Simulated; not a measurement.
The calculation used an electronic-structure code, DFT PBE, scalar-relativistic, plane waves, PAW. Settings: cutoff 420 eV, Γ-centred meshes spaced at most about 0.3 Å⁻¹, and about 0.25 Å⁻¹ or finer for metals (2π included), Gaussian smearing. No spin polarisation.

All energies are static (0 K, no zero-point motion).

Task: Which of these relaxed structures of LaAl3N2 is the lowest in energy?
A.

Space group Cm (No. 8). a = 8.881 Å, b = 4.076 Å, c = 6.462 Å, α = 90.00°, β = 121.15°, γ = 90.00°
| atom | site | symmetry | x | y | z |
| --- | --- | --- | --- | --- | --- |
| La | 2a | m | 0.0636 | 0.0000 | 0.5871 |
| Al | 2a | m | 0.1106 | 0.5000 | 0.2255 |
| Al | 2a | m | 0.3923 | 0.5000 | 0.9485 |
| Al | 2a | m | 0.7811 | 0.5000 | 0.1636 |
| N | 2a | m | 0.7786 | 0.0000 | 0.1331 |
| N | 2a | m | 0.3739 | 0.0000 | 0.9423 |

B.

Space group Immm (No. 71). a = 3.304 Å, b = 4.820 Å, c = 11.943 Å, α = 90.00°, β = 90.00°, γ = 90.00°
| atom | site | symmetry | x | y | z |
| --- | --- | --- | --- | --- | --- |
| La | 2b | mmm | 0.5000 | 0.0000 | 0.0000 |
| Al | 4i | mm2 | 0.0000 | 0.0000 | 0.7154 |
| Al | 2d | mmm | 0.0000 | 0.5000 | 0.0000 |
| N | 4j | mm2 | 0.0000 | 0.5000 | 0.7072 |

Result: A. The other, B, lies 87 meV/atom higher. Counting N atoms around Al and La (those within 1.25 times the shortest such distance or 1.15 times the sum of covalent radii, 1.27 where that leaves under three; a plus sign parts nearer from farther groups; the shortest distance is added where it exceeds 1.18 times the sum of covalent radii; a slash parts the counts of unlike sites): A has La 2, Al 2/3; B has La 2, Al 2+2/2+8 from 3.5 Å. Both come from invented guesses. The lowest form computed isn't among them: it has space group P3m1 (No. 156), 15.1 Å³/atom and lies 217 meV/atom below the best shown.

Cells relaxed within their symmetry can be saddle points. Some structure types and database cells were kept out of the candidates from the start, so a known form may be missing.
